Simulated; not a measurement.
Input

```yaml
crystal:
  lattice:
    - [-3.6374236349, 3.6369599973, 1.494150256]
    - [3.6369599973, -3.6374236349, 1.494150256]
    - [1.9016581084, 1.9016581084, -1.494999409]
  atoms:
    - { symbol: Ta, position: [0.9999358771, 6.41229e-05, 0.0] }
    - { symbol: Ta, position: [0.7500641229, 0.2499358771, 0.5] }
hamiltonian:
  xc: r2scan
  pseudopotentials:
    kind: paw
    paw:
      Ta: "pseudopotentials/Ta.paw"
basis:
  ecutwfc: 500
  fft_grid_basis: typed
kpoints:
  mp_grid: { grid: [14, 14, 14], shift: [0, 0, 0] }
magnetization:
  spin_polarized: false
scf:
  occupations: { method: fermi_dirac, width: 0.1 }
  lower_state_search: "off"
output:
  stress: true
```

Output

```
Engine: dft, x86_64-unknown-linux-gnu
Pseudopotentials: kind: paw
Pseudopotential: Ta, paw, valence charge 13, recommended cutoff 500 eV (meta_gga) 
Functional definition: r2SCAN
  parameter k0 = 0.174
  parameter k1 = 0.065
  parameter a1 = 4.9479
  exchange = r2scan_x(k0 = k0, k1 = k1, a1 = a1)
  correlation = r2scan_c
Crystal: 2 atoms, lattice volume = 41.333 Å³
Basis set: ecut = 500 eV, 1063 PW (Γ), exchange–correlation on 160×160×96 points (64 copies of the dense FFT grid, shifted against one another)
Bands: 17, of which v1, the nominal top of the filled ones, is band 13 counted from 1 (12 counted from 0)
Symmetry: 4 space group operations
Space group: C2/c (ITA 15), of the structure as read, at distance tolerance 3.5e-5 Å
k-points: 744 of 2744
Non-local potential: Ta, projectors of the file, l = 0: 3, l = 1: 2, l = 2: 2, l = 3: 1
PAW form: soft (Blöchl's): semilocal exchange-correlation on the pseudo side does not see the compensation charge
PAW frozen core: Ta, regenerated for the run's functional (the file was generated under x = pbe(κ = 0.804, μ = 0.2195149727645171), c = pbe(β = 0.06672455060314922))
PAW one-centre angular grid: Ta, 590 points (default); XC on 160 Gauss nodes
Initial density: superposition of atomic densities (neutral atoms: chi_scale 0, normalization atom), corrected by the library's trained network
Initial wavefunctions: pseudopotential atomic-orbital guess
Functional: x = r2scan, c = r2scan; τ floored in thin density (d = 2e-4 eV/Å³)
SCF iter   1: F=-19888.134367 eV  HF=-19888.106392 eV  |F-HF|=2.80e-2  |Δ(HF+E_count)|=         —  Δρ=7.94e-3  dr2=8.77e-3  dr2_τ=2.58e-2  ethr=1.77e-3  ⟨swp⟩=5.2  Hψ=64096  notcnv=0
SCF iter   2: F=-19888.136786 eV  HF=-19888.133312 eV  |F-HF|=3.47e-3  |Δ(HF+E_count)|=   2.69e-2  Δρ=5.43e-3  dr2=4.51e-3  dr2_τ=6.70e-4  ethr=3.37e-5  ⟨swp⟩=2.9  Hψ=31183  notcnv=0
SCF iter   3: F=-19888.137288 eV  HF=-19888.137267 eV  |F-HF|=2.12e-5  |Δ(HF+E_count)|=   3.96e-3  Δρ=5.34e-4  dr2=5.01e-5  dr2_τ=3.08e-5  ethr=1.74e-5  ⟨swp⟩=3.0  Hψ=24842  notcnv=0
SCF iter   4: F=-19888.137295 eV  HF=-19888.137294 eV  |F-HF|=6.49e-7  |Δ(HF+E_count)|=   2.79e-5  Δρ=1.73e-4  dr2=8.75e-6  dr2_τ=6.80e-7  ethr=1.93e-7  ⟨swp⟩=2.1  Hψ=16461  notcnv=0
SCF iter   5: F=-19888.137296 eV  HF=-19888.137296 eV  |F-HF|=1.52e-8  |Δ(HF+E_count)|=   1.49e-6  Δρ=2.65e-5  dr2=3.00e-7  dr2_τ=1.02e-8  ethr=3.37e-8  ⟨swp⟩=2.2  Hψ=17259  notcnv=0
SCF iter   6: F=-19888.137296 eV  HF=-19888.137296 eV  |F-HF|=1.98e-8  |Δ(HF+E_count)|=   2.51e-8  Δρ=1.05e-5  dr2=1.87e-8  dr2_τ=5.40e-9  ethr=3.85e-10  ⟨swp⟩=4.5  Hψ=44200  notcnv=0
SCF 1 converged in 6 iterations: F = -19888.137296 eV  dr2 = 1.87e-8
SCF converged after 6 iterations
Free energy (F): -19888.137296 eV
Harris-Foulkes:  -19888.137296 eV  (|F-HF|=1.98e-8)
Internal energy: -19888.060009 eV  (E = F + TS)
E sigma→0 (E₀):  -19888.098652 eV
Entropy (-TS):   -0.077287 eV (-38.644 meV/atom)
Fermi energy:    15.934353 eV
--- Per-component energies (eV) ---
  E_band       = -307.410092
  E_kinetic    = 724.947192
  E_local      = -1257.735049  (includes V_loc(G=0)·N_el)
  E_nonlocal   = 27.256742
  E_hartree    = 427.033223
  E_xc         = -405.490384
  E_vxc        = -439.153346  (∫ρ·V_xc dr)
  E_paw        = -16844.389783  (= ΣΔE_a)
  E_vpaw       = -238.846537  (= ΣTr[D̂ρ^β])
  E_aug_tail   = 0.000163  (compensation charges beyond the density's cutoff)
  E_vtau       = 22.055059  (kinetic-family band-sum trace: ∫τ·v_τ [+ j·A + Jᵃ·Aᵃ] dr)
  E_ewald      = -2558.169552
  E_core_change = -1.512561  (= ΣΔE_core)
  E_smearing   = -0.077287  (= −TS)
  E_closure    = 0.000000  (closes the sum)
  Σ components = -19888.137296   (vs F -19888.137296, Δ=0.00e0)
--- Stress (GPa, compression-positive) ---
      -18.517537      -0.773361       0.017755
       -0.773361     -18.517537       0.017755
        0.017755       0.017755     -17.095373
  P = ⅓ Tr σ = -18.0435 GPa (-180.435 kbar)
```

Launched by

```sh
dft run input.yaml --threads 1 --pin off --max-ram 3584MiB --backend cpu --events-out ev --progress --plain --runs-dir out
```

On 1 thread of Intel(R) Xeon(R) Platinum 8259CL CPU @ 2.50GHz (Skylake/Cascade Lake) (shared host) this took about 69 s of wall time and 69 s of CPU time.
